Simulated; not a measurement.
# Notes on LiCl

```xyz
8
Lattice="-2.5949 -0.0090 2.5876 2.5826 -5.1798 2.5934 2.6226 5.2018 2.5973" Properties=species:S:1:pos:R:3 pbc="T T T"
Li    0.1264   -5.0252    4.9342
Li    2.5310    0.0702    2.6840
Li    0.0533    2.3504    2.3888
Li    0.2230   -2.6385    2.7590
Cl    0.1777    2.7091    5.2555
Cl    0.0267   -2.6146    5.1825
Cl    0.1757   -0.1577    2.7240
Cl    2.3936    0.1078    5.3209
```

Single point with r2SCAN, no spin polarisation. Cutoff 500 eV, PAW datasets, 5×3×3 (shifted by 0, 0, 0.5 steps) k mesh, methfessel-paxton filling (width 0.2405 eV).

(1) Is the cell too large or too small?

(2) Where is the largest force?

(3) Describe some of the short contacts.

(4) Is it stable against the elements?

(5) What is the band gap?

Origin: a known structure type with other elements, at an estimated volume, so it need not be a known compound. Caveats: an odd or shifted mesh can miss the band edges, so this level's true gap may be smaller; wide smearing.

## Answers

(1) The pressure is 0.0 GPa (compression positive), so with the atoms held at these fractions the cell is close to zero pressure. The principal stresses -0.8, 0.0, 0.7 GPa differ, so its shape would change too.

(2) The largest is on Cl7: 0.78 eV/Å, components (-0.39, 0.64, -0.23). It makes 115° with the line to a nearest neighbour, Li2 at 2.37 Å.

(3) Li–Cl at 2.24 Å: least valence density 0.17 e/Å³ and ELF 0.04 there, a closed-shell (ionic or weak) contact. Both are smooth PAW fields, read partly inside the augmentation spheres.

(4) -2.01 eV an atom against the elements' usual phases (free molecules for gases, crystals otherwise, with no correction for O₂ or N₂), so it is bound against them; other compounds may still compete. Relaxing would lower it.

(5) The gap on the k mesh is 6.40 eV; the mesh may miss the band edges, so the true gap of this level can be smaller.

The run behind this (8 atoms in its input) took 24 s of wall time on one thread (processor not recorded). The program was a development build.
